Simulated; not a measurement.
An ordered 4-atom cell of Sr2TeS on the rocksalt lattice (R-3m), relaxed with r2SCAN: 8 runs, each a construction of maximally localised Wannier functions. It is trigonal, R-3m (No. 166); conventional cell a = 4.493 Å, c = 22.203 Å, 32.35 Å³ an atom. Around S lie 6 Sr at 3.09 Å; around Te lie 6 Sr at 3.29 Å; around Sr lie 3 S at 3.09 Å and 3 Te at 3.29 Å. The cell comes from a prototype generator: it can be a known phase or a hypothetical one. Spin polarisation is off.

```
S Te Sr
1.0
     2.24653    1.29703    7.40094
    -2.24653    1.29703    7.40094
     0.00000   -2.59407    7.40094
S Te Sr
1 1 2
Cartesian
  2.2465 1.2970 7.4009
  0.0000 0.0000 11.1014
  0.0000 0.0000 5.7235
  0.0000 0.0000 16.4793
```

Windows count from the top of the filled bands; a dash means that no such window was set (without an outer window there is no disentanglement). Rows marked drawn have settings drawn at random (some not listed).

| functional | SCF mesh | trial orbitals | functions | mesh | window (eV) | frozen (eV) | settings | Ω total (Å²) | Ω invariant (Å²) | largest spread (Å²) | least projectability | interpolation miss of the model's filled bands (eV, to the nearest computed level) |
| --- | --- | --- | --- | --- | --- | --- | --- | --- | --- | --- | --- | --- |
| PBE | 6×6×6 | S s, S p, Te s, Te p | 8 | 4×4×4 | – | – | chosen | 16.25 | 13.64 | 2.34 | 0.93 | 0.076 |
| PBE | 6×6×6 | S s, S p, Te s, Te p | 8 | 6×6×6 | – | – | chosen | 17.11 | 14.46 | 2.49 | 0.93 | 0.018 |
| PBE | 6×6×6 | S p, Te p | 6 | 4×4×4 | – | – | drawn | 15.72 | 15.56 | 3.14 | 0.91 | 0.072 |
| r2SCAN | 6×6×6 | S s, S p, Te s, Te p | 8 | 4×4×4 | – | – | chosen | 15.73 | 13.11 | 2.26 | 0.93 | 0.060 |
| r2SCAN | 6×6×6 | S p, Te p | 6 | 4×4×4 | – | – | chosen | 15.20 | 15.07 | 3.04 | 0.92 | 0.057 |
| HSE06 | 4×4×4 | S s, S p, Te s, Te p | 8 | 4×4×4 | – | – | chosen | 15.76 | 13.13 | 2.27 | 0.94 | – |
| HSE06 | 4×4×4 | S p, Te p | 6 | 4×4×4 | – | – | chosen | 15.19 | 15.06 | 3.04 | 0.92 | – |
| PBE | 6×6×6 | S s, S p, Te s, Te p | 8 | 5×5×5 | – | – | drawn | 16.80 | 14.15 | 2.43 | 0.93 | 0.044 |

For S s, S p, Te s, Te p with PBE the spread goes 16.25 Å² (4×4×4), 17.11 Å² (6×6×6): finite differences on a coarse mesh understate it.

Spin-orbit coupling is left out, which matters wherever the heavy atoms make up the band edges.

Timing: 8 timed runs behind this (inputs of 4 atoms) took 9 s to 4.8 min of wall time each (median 15 s), on 4 threads of Arm Neoverse N1. Launch command: `dft run input.yaml --threads 4 --pin off --max-ram 3686MiB --backend cpu --events-out ev --progress --plain --runs-dir out`. The hosts were shared with other jobs. The program was a development build.
